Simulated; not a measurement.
Level of theory: DFT PBE, scalar-relativistic, plane waves, PAW. All cells share a 420 eV cutoff and Γ-centred k meshes spaced at most about 0.3 Å⁻¹ (2π included). No spin polarisation.

All energies are static (0 K, no zero-point motion).

Two relaxed structures of Zn₂CdO₃:

A.

```cif
data_structure
_symmetry_space_group_name_H-M 'P6_3mc'
_symmetry_Int_Tables_number 186
_cell_length_a 3.3744
_cell_length_b 3.3744
_cell_length_c 16.7059
_cell_angle_alpha 90.000
_cell_angle_beta 90.000
_cell_angle_gamma 120.000
_cell_volume 164.74
loop_
_atom_site_label
_atom_site_type_symbol
_atom_site_symmetry_multiplicity
_atom_site_Wyckoff_symbol
_atom_site_fract_x
_atom_site_fract_y
_atom_site_fract_z
_atom_site_occupancy
Zn1 Zn 2 b 0.33333 0.66667 0.99524 1
Zn2 Zn 2 b 0.33333 0.66667 0.34019 1
Cd1 Cd 2 b 0.33333 0.66667 0.67038 1
O1 O 2 b 0.33333 0.66667 0.11315 1
O2 O 2 b 0.33333 0.66667 0.45920 1
O3 O 2 b 0.33333 0.66667 0.80394 1
```

B.

```cif
data_structure
_symmetry_space_group_name_H-M 'P3m1'
_symmetry_Int_Tables_number 156
_cell_length_a 3.3585
_cell_length_b 3.3585
_cell_length_c 8.4173
_cell_angle_alpha 90.000
_cell_angle_beta 90.000
_cell_angle_gamma 120.000
_cell_volume 82.22
loop_
_atom_site_label
_atom_site_type_symbol
_atom_site_symmetry_multiplicity
_atom_site_Wyckoff_symbol
_atom_site_fract_x
_atom_site_fract_y
_atom_site_fract_z
_atom_site_occupancy
Zn1 Zn 1 c 0.66667 0.33333 0.34546 1
Zn2 Zn 1 b 0.33333 0.66667 0.65630 1
Cd1 Cd 1 a 0.00000 0.00000 0.00658 1
O1 O 1 a 0.00000 0.00000 0.27055 1
O2 O 1 c 0.66667 0.33333 0.58147 1
O3 O 1 b 0.33333 0.66667 0.88965 1
```

Task: Which form is favoured at zero pressure, and by what margin per atom?

Result: A is lower, by 7 meV/atom. A has Zn and Cd ordered on wurtzite sites, space group P6_3mc (No. 186), 13.7 Å³/atom and a gap of 0.16 eV on its mesh; B has Zn and Cd ordered on zinc blende sites, space group P3m1 (No. 156), 13.7 Å³/atom and a gap of 0.11 eV. Counting O atoms around Cd and Zn (those within 1.25 times the shortest such distance or 1.15 times the sum of covalent radii, 1.27 where that leaves under three), A and B both have Zn 4, Cd 4. Both come from invented guesses. The lowest form computed isn't among them: it has Zn and Cd ordered on zinc blende sites, space group I-4m2 (No. 119), 13.7 Å³/atom and lies 14 meV/atom below the best shown. Checks on B: no imaginary mode at Γ (other wave vectors untested).

Kohn–Sham gaps at this level usually fall short of measured ones. Cells relaxed within their symmetry can be saddle points. Some structure types and database cells were kept out of the candidates from the start, so a known form may be missing.
